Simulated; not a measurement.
**Sc3InN4 (ordering on wurtzite) by several functionals**

All numbers come from a PAW code. Non-magnetic throughout. Whether this structure exists isn't addressed.

The cell is Sc3InN4 as one 8-atom ordering (Pmm2) on the wurtzite lattice (it has left that coordination); cell and atoms were relaxed with r2SCAN. Space group Pmm2 (No. 25), orthorhombic; a = 3.727 Å, b = 4.552 Å, c = 6.468 Å in the conventional setting, 13.72 Å³ an atom. Around In lie 5 N at 2.19–2.28 Å; around Sc lie 5 N at 2.10–2.28 Å; around Sc lie 5 N at 2.16–2.28 Å; around Sc lie 5 N at 2.15–2.28 Å; around N lie 3 Sc at 2.15–2.16 Å and 2 In at 2.28 Å; around N lie 5 Sc at 2.15–2.28 Å; around N lie 3 Sc at 2.10–2.28 Å and 2 In at 2.19 Å; around N lie 4 Sc at 2.12–2.28 Å and 1 In at 2.20 Å.

```cif
data_structure
_symmetry_space_group_name_H-M 'Pmm2'
_symmetry_Int_Tables_number 25
_cell_length_a 3.7269
_cell_length_b 4.5520
_cell_length_c 6.4683
_cell_angle_alpha 90.000
_cell_angle_beta 90.000
_cell_angle_gamma 90.000
_cell_volume 109.73
loop_
_atom_site_label
_atom_site_type_symbol
_atom_site_symmetry_multiplicity
_atom_site_Wyckoff_symbol
_atom_site_fract_x
_atom_site_fract_y
_atom_site_fract_z
_atom_site_occupancy
In1 In 1 a 0.00000 0.00000 0.33567 1
Sc1 Sc 1 c 0.50000 0.00000 0.83274 1
Sc2 Sc 1 d 0.50000 0.50000 0.16601 1
Sc3 Sc 1 b 0.00000 0.50000 0.66682 1
N1 N 1 b 0.00000 0.50000 0.33381 1
N2 N 1 d 0.50000 0.50000 0.83203 1
N3 N 1 c 0.50000 0.00000 0.15688 1
N4 N 1 a 0.00000 0.00000 0.67603 1
```

Relaxed lattice by functional, symmetry kept:

| functional | k mesh | a (Å) | b (Å) | c (Å) | volume (Å³/atom) |
| --- | --- | --- | --- | --- | --- |
| PBE | 4×6×4 | 3.743 | 4.578 | 6.500 | 13.92 |
| r2SCAN | 6×6×4 | 3.727 | 4.552 | 6.468 | 13.72 |

Band edges at fixed r2SCAN geometry:
```tsv
level	k mesh	gap (eV)	kind	edges	least direct gap (eV)	rough cost
PBE	6×8×4	1.42	indirect	Γ → Γ–X (0.60)	1.48	60 core-seconds
PBE+SOC	6×8×4	1.41	indirect	Γ → Γ–X (0.62)	1.48	6 core-minutes
r2SCAN	6×8×4	1.77	indirect	S → Γ–X (0.62)	1.85	100 core-seconds
```
PBE: smearing of 0.02 eV; the others have fixed occupations.
Wave cutoffs: 420 eV, 500 eV (r2SCAN).
Points off the special ones are mesh points or PBE's searched band edges, reused at the other levels. Set aside, since their points miss a band edge that the other levels read or their mesh is too coarse: HSE06, PBE0.
Costs come from shared machines and give only the order; PBE's includes the band path. The runs had 4 threads of Arm Neoverse V1, on a shared host.

The r2SCAN gap is indirect, 1.77 eV (S to Γ–X (0.62 of the way from Γ)), below the direct gap of 1.85 eV at Γ. Spin-orbit coupling changes the PBE gap by 0.00 eV, to 1.41 eV.

For gaps to 0.1 eV, spin-orbit coupling (up to 0.01 eV here) can be left out. All these functionals give a gap of the same kind, indirect.

Only the levels marked +SOC include spin-orbit coupling.
